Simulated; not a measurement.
A plane-wave run on BaMoO₃

The input, for the program (plane waves, PAW):

```yaml
crystal:
  lattice:
    - [4.01501243, 0.0, 0.0]
    - [0.0, 4.01501243, 0.0]
    - [0.0, 0.0, 4.01501243]
  atoms:
    - { symbol: Ba, position: [0.0, 0.0, 0.0] }
    - { symbol: Mo, position: [0.5, 0.5, 0.5] }
    - { symbol: O, position: [0.5, 0.5, 0.0] }
    - { symbol: O, position: [0.0, 0.5, 0.5] }
    - { symbol: O, position: [0.5, 0.0, 0.5] }
  symmetry: { tolerance: 0.0003 }
kpoints:
  mp_grid: { grid: [8, 8, 8], shift: [0, 0, 0] }
  band_path:
    path:
      - [0.0, 0.0, 0.0]
      - [0.0, 0.5, 0.0]
      - [0.5, 0.5, 0.0]
      - [0.0, 0.0, 0.0]
      - [0.5, 0.5, 0.5]
      - [0.0, 0.5, 0.0]
      - [0.5, 0.5, 0.5]
      - [0.5, 0.5, 0.0]
    npoints: 20
magnetization:
  spin_polarized: false
scf:
  occupations: { method: fermi_dirac }
  lower_state_search: "off"
  max_iter: 200
hamiltonian:
  pseudopotentials: { kind: paw }
  xc: r2scan
basis:
  ecutwfc: 500
  fft_grid_basis: typed
output:
  forces: true
  stress: true
  eigenvalues: true
  bader: true
  populations: true
  elf: true
  write_potential: true
  volumetric_format: npy
  dos:
    e_range: [-12, 8]
    de: 0.05
    projected: { site_lists: { Ba: [Ba], Mo: [Mo], O: [O] } }
checkpoint:
  read: saved_state
```

Launched with:

```sh
dft run input.yaml --threads 1 --pin off --max-ram 2560MiB --backend cpu --events-out ev --progress --plain --runs-dir out
```

The saved state is an earlier solution for the same cell, perhaps on another mesh. 

Parts of the output:

```
Pseudopotentials: kind: paw
Pseudopotential: Ba, paw, valence charge 10, recommended cutoff 500 eV (meta_gga), Ba.paw
Pseudopotential: Mo, paw, valence charge 14, recommended cutoff 500 eV (meta_gga), Mo.paw
Pseudopotential: O, paw, valence charge 6, recommended cutoff 500 eV (meta_gga), O.paw
Functional definition: r2SCAN
  exchange = r2scan_x(k0 = k0, k1 = k1, a1 = a1)
  correlation = r2scan_c
Crystal: 5 atoms, lattice volume = 64.723 Å³
Basis set: ecut = 500 eV, 1647 PW (Γ), exchange–correlation on 120×120×120 points (64 copies of the dense FFT grid, shifted against one another)
Bands: 26, of which v1, the nominal top of the filled ones, is band 21 counted from 1 (20 counted from 0)
Symmetry: 48 space group operations
Space group: Pm-3m (ITA 221), of the structure as read, at distance tolerance 1.2e-3 Å
k-points: 35 of 512
Initial density: read from a saved state, or passed on in memory by an earlier SCF of this step, an earlier step, the calling program or the single point that the run made first
Functional: x = r2scan, c = r2scan; τ floored in thin density (d = 2e-4 eV/Å³)
SCF iter   1: F=-12643.1306 eV  Δρ=1.12e-3  dr2=3.57e-4  dr2_τ=8.96e-3
SCF iter   2: F=-12643.1313 eV  Δρ=5.60e-4  dr2=9.14e-5  dr2_τ=7.32e-5
SCF iter   3: F=-12643.1314 eV  Δρ=1.27e-4  dr2=5.03e-6  dr2_τ=2.36e-6
SCF iter   4: F=-12643.1314 eV  Δρ=3.94e-5  dr2=7.68e-7  dr2_τ=1.50e-7
SCF iter   5: F=-12643.1314 eV  Δρ=2.56e-5  dr2=1.83e-7  dr2_τ=9.13e-8
SCF iter   6: F=-12643.1314 eV  Δρ=8.83e-6  dr2=1.99e-8  dr2_τ=9.86e-9
Free energy (F): -12643.1314 eV
Harris-Foulkes:  -12643.1314 eV  (|F-HF|=3.21e-8)
Internal energy: -12643.0882 eV  (E = F + TS)
E sigma→0 (E₀):  -12643.1098 eV
Entropy (-TS):   -0.0432 eV (-8.635 meV/atom)
Fermi energy:    14.6111 eV
--- Stress (GPa, compression-positive) ---
        3.4756       0.0000       0.0000
        0.0000       3.4756       0.0000
        0.0000       0.0000       3.4756
  P = ⅓ Tr σ = 3.4756 GPa (34.756 kbar)
--- Löwdin populations: 5 sites ---
  site symbol       q [e]
     0     Ba      8.1804
     1     Mo     12.8958
     2      O      6.8516
     3      O      6.8516
     4      O      6.8516
  spilling = 0.0088 (of n_electrons = 42.0000)
--- Bader charges: 5 sites ---
  site symbol  charge [e]  shift [e]
     0     Ba      1.5670     0.0000
     1     Mo      2.2299     0.0027
     2      O     -1.2657     0.0009
     3      O     -1.2657     0.0009
     4      O     -1.2657     0.0009
```

Origin: a known structure type with other elements, at an estimated volume, so it need not be a known compound. Caveats: many states at the Fermi level without spin polarisation, so a magnetic state may lie lower.

**Question.** What did the run cost?

**Answer.** Cost: 56 s on 1 thread of Arm Neoverse V1, on a shared host, peak memory 0.5 GiB (start from a saved density).
